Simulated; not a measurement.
Crystal: TiS.

```
CELL_PARAMETERS angstrom
3.60866 0.00000 0.00000
-1.80433 3.12519 0.00000
0.00000 0.00000 3.52187
ATOMIC_POSITIONS crystal
Ti 0.00000 0.00000 0.00000
S 0.66667 0.33333 0.50000
```

The cell comes from a database or a generator and needn't be the stable form of this composition.

Base run:

| Quantity | Value |
| --- | --- |
| Program | unnamed code |
| Functional | LDA |
| Potentials or basis | all-electron LAPW, scalar-relativistic |
| Cutoff | 202 eV (chosen from the basis error) |
| Basis error allowed | 0.001 eV/atom |
| k mesh | 6 × 6 × 5 |
| Occupations | gaussian, width 0.05 eV |
| Spin | collinear spin, random start |
| Starting moments | [0.89, 0.0] μB |
| Hubbard terms | Ti d U = 3 eV |

Its results: band gap on the k mesh none (metal or under the smearing width); pressure -9.1 GPa; net moment 2.00 μB per cell; site moments Ti +1.80; S -0.02 μB; largest force 0.171 eV/Å.

Q: The run is repeated on the same cell with these changes: hubbard terms from Ti d U = 3 eV to Ti d U = 5 eV; moments at the start from [0.89, 0.0] to [-0.1, 0.0]. What comes out?

A: Band gap on the k mesh 0.56 eV, indirect (least direct gap 0.87 eV); pressure -4.8 GPa; net moment -2.00 μB per cell; site moments Ti -1.82; S +0.02 μB; largest force 0.207 eV/Å.

Caveats: U is the effective U less J, on atomic orbitals that reach past the spheres; the k mesh is thin for a metal, which can move the energy by tens of meV per atom (some runs); an odd mesh through Γ misses points on the zone boundary, where band edges often lie (some runs).

Of two timed runs behind this (LDA+U single point; inputs of 2 atoms), the shorter took 5.6 min of wall time and the longer 6.4 min, on one thread of Arm Neoverse V2. Launch command: `dft run input.yaml --threads 1 --pin off --max-ram 3072MiB --backend cpu --events-out ev --progress --plain --runs-dir out`. The hosts were shared, so the times are rough. The program was a development build.
